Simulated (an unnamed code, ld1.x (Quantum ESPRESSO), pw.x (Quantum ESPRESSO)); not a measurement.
**Sc: does the TM potential hold in the solid?**

scandium, norm-conserving Troullier–Martins (Kleinman–Bylander form), made with ld1.x (Quantum ESPRESSO) 7.5 (PBE, scalar-relativistic). Core [Ar], reference 3d1 4s1.5 4p0.5. Waves: 4s (bound): rc 2.50 bohr; 4p (bound): rc 4.20 bohr; 3d (bound): rc 2.20 bohr. Local part: all-electron potential smoothed inside 3.10 bohr (lloc = -1). Core correction: Bessel-smoothed model core, default radius (core density twice the valence density).

Crystal test: diamond Sc in pw.x 7.5, no spin, 8³ k-points, Fermi–Dirac smearing 0.01 Ry, cutoffs 60/240 Ry. The reference is all-electron LAPW (unnamed code) with the same functional, mesh and smearing; V0 and B0 come from Birch–Murnaghan fits to the pressures at five volumes. Errors are pseudo minus all-electron; Δ is the rms difference of the E(V) curves that follow from these fits, minima aligned, over ±6 % about the mean V0. Mesh and smearing are coarse, so the numbers serve the comparison and aren't converged zero-temperature values; the lattice is a test structure that the element need not adopt.

All-electron: a0 = 6.658 Å (V0 = 36.90 Å³/atom), B0 = 7.9 GPa.

Task: How far does the potential miss the all-electron equation of state?

Result: mean pressure error (GPa): +0.89. The pressure does not cross zero within the volumes sampled, so no fit is given. The largest radius (4.20 bohr) exceeds half the bond length (2.72 bohr), so the spheres overlap, which is one possible source of error among others. This is a poor potential for the solid. The logarithmic derivative shows an extra or strongly shifted pseudo pole above the reference energy (s near 1.45 Ry).

```json
{"V (Å³/atom)": "35.067", "P all-electron (GPa)": "0.42", "P pseudo (GPa)": "1.47"}
{"V (Å³/atom)": "35.990", "P all-electron (GPa)": "0.20", "P pseudo (GPa)": "1.17"}
{"V (Å³/atom)": "36.913", "P all-electron (GPa)": "-0.00", "P pseudo (GPa)": "0.88"}
{"V (Å³/atom)": "37.836", "P all-electron (GPa)": "-0.19", "P pseudo (GPa)": "0.61"}
{"V (Å³/atom)": "38.759", "P all-electron (GPa)": "-0.37", "P pseudo (GPa)": "0.36"}
```

Task: At the middle volume, how do free energy and pressure move when the wave cutoff is lowered (ecutrho kept at four times it)?

Result:

| cutoff (Ry) | shift of F (meV/atom) | shift of P (GPa) |
| --- | --- | --- |
| 27 | +1415.3 | -16.11 |
| 36 | +234.0 | -5.47 |
| 48 | +6.7 | -0.34 |

The run at the middle volume (29 k-points, 12 iterations) took about 20 s on one core of a shared host (Neoverse-V2, 96 threads, 742 GiB, load 50).
